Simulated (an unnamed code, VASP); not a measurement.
**In2Se in VASP and in the unnamed code**

File INCAR:

```
SYSTEM = In2Se
ALGO = Fast ; EDIFF = 1E-7
EDIFFG = -0.01 ; ENCUT = 600
GGA = PE ; IBRION = 2
ISIF = 3 ; ISMEAR = 0
LASPH = .True. ; LCHARG = .False.
LREAL = .False. ; LWAVE = .False.
NELM = 60 ; NSW = 60
PREC = Accurate ; SIGMA = 0.0242
```

Contents of KPOINTS:

```
k-points
0
Gamma
  5 5 5
  0 0 0
```

Contents of POSCAR:

```
In2Se
1.0
    0.0000000000      3.4948010000      3.4948010000
    3.4948010000      0.0000000000      3.4948010000
    3.4948010000      3.4948010000      0.0000000000
Se In
1 2
Direct
    0.0000000000      0.0000000000      0.0000000000
    0.2500000000      0.2500000000      0.2500000000
    0.7500000000      0.7500000000      0.7500000000
```

Input for the unnamed code:

```yaml
crystal:
  lattice:
    - [0.0, 3.494801, 3.494801]
    - [3.494801, 0.0, 3.494801]
    - [3.494801, 3.494801, 0.0]
  atoms:
    - { symbol: Se, position: [0.0, 0.0, 0.0] }
    - { symbol: In, position: [0.25, 0.25, 0.25] }
    - { symbol: In, position: [0.75, 0.75, 0.75] }
  symmetry: { tolerance: 0.0003 }
kpoints:
  mp_grid: { grid: [5, 5, 5], shift: [0, 0, 0] }
magnetization:
  spin_polarized: false
scf:
  occupations: { method: gaussian, width: 0.0242 }
hamiltonian:
  pseudopotentials: { kind: paw }
  xc: pbe
basis:
  ecutwfc: "600 eV"
output:
  forces: true
  stress: true
  eigenvalues: true
relax:
  max_steps: 40
  cell: {}
```

The cell was built by a generator and needn't be a form met in nature.

Alike in both runs: task relaxation of cell and atoms; functional PBE; k mesh 5 × 5 × 5; occupations gaussian, width 0.0242 eV; no spin polarisation.

|  | VASP | unnamed code |
| --- | --- | --- |
| version | VASP 6.6.1 | unnamed code |
| potentials or method | VASP PAW PBE potentials, release 64 (Se, In_d) | PAW plane waves |
| plane-wave cutoff (eV) | 600 | 600 |
| valence electrons in the cell | 32 | 42 |

The unnamed code gave:

```
gap on the k mesh at the Fermi level, each at its own relaxed structure (eV) : 0.28
relaxed volume (Å³/atom)                                                     : 33.22
relaxed cell length with the largest relative difference (Å)                 : 5.204
energy change over the relaxation (meV/atom)                                 : -70
```

**Question.** What did VASP give for the same quantities?

**Answer.** gap on the k mesh at the Fermi level, each at its own relaxed structure (eV): 0.28; relaxed volume (Å³/atom): 33.23; relaxed cell length with the largest relative difference (Å): 5.204; energy change over the relaxation (meV/atom): -70.

The two sets of potentials don't hold the same shells in valence.

Caveats: the volume moved by over 15 %; spin-orbit coupling is left out, which moves the levels of the heavy elements; an odd mesh through Γ misses points on the zone boundary, where band edges often lie. As with any semilocal functional, this PBE gap is likely too small.
